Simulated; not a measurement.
A single-point calculation of SnSe built on the rocksalt prototype with a plane-wave code, at the level PBE0. The cell was relaxed beforehand with r2SCAN.

Input file:
```yaml
crystal:
  lattice:
    - [0.0, 3.0021130771, 3.0021130771]
    - [3.0021130771, 0.0, 3.0021130771]
    - [3.0021130771, 3.0021130771, 0.0]
  atoms:
    - { symbol: Sn, position: [0.0, 0.0, 0.0] }
    - { symbol: Se, position: [0.5, 0.5, 0.5] }
kpoints:
  mp_grid: { grid: [6, 6, 6] }
hamiltonian:
  xc: pbe0
scf:
  occupations: { method: fermi_dirac, width: 0.02 }
  n_extra_bands: 4
output:
  forces: true
  stress: true
  eigenvalues: true
```

Run as `dft run input.yaml --threads 2 --pin off --max-ram 2211MiB --backend cpu --events-out ev --progress --plain --runs-dir out`.

Problem. It ran on 2 threads of Arm Neoverse N1 (shared host). About how long did it take, and how much host memory at the peak?

Solution. About 51 s, with a peak of 1.8 GiB.

What the program printed (shortened):
```
scf.n_extra_bands = 4 over 15 filled bands (N_el = 30.0): the run solves 19 bands
Functional definition: PBE0
Crystal: 2 atoms, lattice volume = 54.114 Å³
Basis set: ecut = 420 eV, 1067 PW (Γ)
Symmetry: 48 space group operations
Space group: Fm-3m (ITA 225)
k-points: 16 of 216
[warm-up without exact exchange]
SCF 1 stopped early in 3 iterations: F = -11494.176313 eV  dr2 = 1.12e-5
[exact exchange on]
preconditioner: auto → none  [insulator: Δε(μ)=0.729 eV  σ=0.020 eV  ℏωp=16.0 eV]
SCF 2 stopped early in 7 iterations: F = -11498.807197 eV  dr2 = 5.03e-6
hybrid outer 1: dexx = +1.065e-2 eV, tail = 8.88e-5 eV
SCF 3 converged in 4 iterations: F = -11498.807134 eV  dr2 = 6.24e-9
hybrid outer 2: dexx = +1.193e-6 eV, tail = 4.01e-8 eV, Δε = 4.68e-3 eV
Free energy (F): -11498.807134 eV
Fermi energy:    9.521243 eV
--- Stress (GPa, compression-positive) ---
       -0.072040       0.000000       0.000000
        0.000000      -0.072040       0.000000
        0.000000       0.000000      -0.072040
  P = ⅓ Tr σ = -0.0720 GPa (-0.720 kbar)
--- Band table (eV; the first three rows and the last of 16) ---
  k-point 0: bands = […, -15.3025, -6.8817, 3.2125, 6.0321, 6.0321, 6.0321, 14.4400, 14.4400, 14.4400, 15.7768]
  k-point 1: bands = […, -15.2997, -6.6631, 2.0148, 6.0801, 6.0801, 7.0145, 12.9116, 13.1185, 13.1185, 15.8014]
  k-point 2: bands = […, -15.2935, -6.1353, 0.3208, 6.2256, 6.2256, 8.2841, 11.0438, 11.5296, 11.5296, 16.7474]
  k-point 15: bands = […, -15.2845, -5.4487, 1.0983, 2.7219, 3.7295, 6.6597, 12.4889, 13.8571, 15.5678, 16.3401]
```

The rows of the band table are 0: (0, 0, 0) = Γ, 1: (0, 0, 1/6), 2: (0, 0, 1/3), 15: (1/6, -1/2, -1/3).

PBE0 gives a direct gap of 0.67 eV at L. Edges are sought over the mesh and the listed points. The mean stress, -0.1 GPa, is small, and the program warns that its thresholds are loose for a hybrid's stress.

No spin polarisation and no zero-point or thermal motion; the cell was built from a prototype and may be hypothetical.

Spin-orbit coupling is left out, which matters wherever the heavy atoms make up the band edges.

The meshes of the hybrids are coarse, so their gaps aren't converged to the digits shown.
